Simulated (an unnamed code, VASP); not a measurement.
**Two plane-wave programs on CsBr2**

The input INCAR:

```
  PREC = Accurate
  ENCUT = 600
  EDIFF = 1E-7
  ISMEAR = 0
  SIGMA = 0.1
  LREAL = False
  LASPH = True
  NELM = 80
  ALGO = Normal
  ISIF = 3
  LWAVE = False
  LCHARG = False
  GGA = PE
  IBRION = 2
  NSW = 90
  EDIFFG = -0.04
```

KPOINTS

```
Automatic mesh
0
Gamma
  4 4 4
```

File POSCAR:

```
CsBr2
1.0
    0.0000000000      3.7151331401      3.7151331401
    3.7151331401      0.0000000000      3.7151331401
    3.7151331401      3.7151331401      0.0000000000
Cs Br
1 2
Direct
    0.0000000000      0.0000000000      0.0000000000
    0.2500000000      0.2500000000      0.2500000000
    0.7500000000      0.7500000000      0.7500000000
```

Input for the unnamed code:

```yaml
crystal:
  lattice:
    - [0.0, 3.7151331401, 3.7151331401]
    - [3.7151331401, 0.0, 3.7151331401]
    - [3.7151331401, 3.7151331401, 0.0]
  atoms:
    - { symbol: Cs, position: [0.0, 0.0, 0.0] }
    - { symbol: Br, position: [0.25, 0.25, 0.25] }
    - { symbol: Br, position: [0.75, 0.75, 0.75] }
basis:
  ecutwfc: 420
kpoints:
  mp_grid: { grid: [4, 4, 4] }
hamiltonian:
  xc: pbe
scf:
  occupations: { method: gaussian, width: 0.1 }
  lower_state_search: "off"
output:
  forces: true
  stress: true
  eigenvalues: true
relax:
  adjacent_minimum: "off"
  f_tol: 0.04
  max_steps: 70
  cell: { stress_tol: 0.4 }
```

Alike in both runs: task relaxation of cell and atoms; functional PBE; k mesh 4 × 4 × 4; occupations gaussian, width 0.1 eV; no spin polarisation.

|  | VASP | unnamed code |
| --- | --- | --- |
| version | VASP 6.6.1 | unnamed code |
| potentials or method | VASP PAW PBE potentials, release 64 (Cs_sv, Br) | scalar-relativistic, plane waves, PAW |
| plane-wave cutoff (eV) | 600 | 420 |
| valence electrons in the cell | 23 | 23 |

|  | VASP | unnamed code | unnamed code less VASP |
| --- | --- | --- | --- |
| gap on the k mesh at the Fermi level, each at its own relaxed structure (eV) | none | none | - |
| relaxed volume (Å³/atom) | 51.90 | 50.72 | -1.178 |
| relaxed cell length with the largest relative difference (Å) | 6.039 | 5.993 | -0.0460 |
| energy change over the relaxation (meV/atom) | -290 | -284 | +6.1 |

A gap of «none» marks a metal or a gap that the smearing closes.

Caveats: the k mesh is coarse (spacing up to 0.37 Å⁻¹), so the values aren't converged; the volume moved by over 15 % (VASP); an odd number of electrons without spin polarisation forces a metal; a magnetic or distorted state may lie lower. Spin-orbit coupling is left out, which matters for the levels of Cs.

Run times:

- unnamed code: 10 s of wall time on 1 thread of an Arm Neoverse V2, started by `dft run input.yaml --threads 1 --pin off --max-ram 2560MiB --backend cpu --events-out ev --progress --plain --runs-dir out`.

Each time is that of a single run on a shared host, so it is rough. The unnamed code's time covers its whole relaxation, of 7 steps. The unnamed code was a development build.
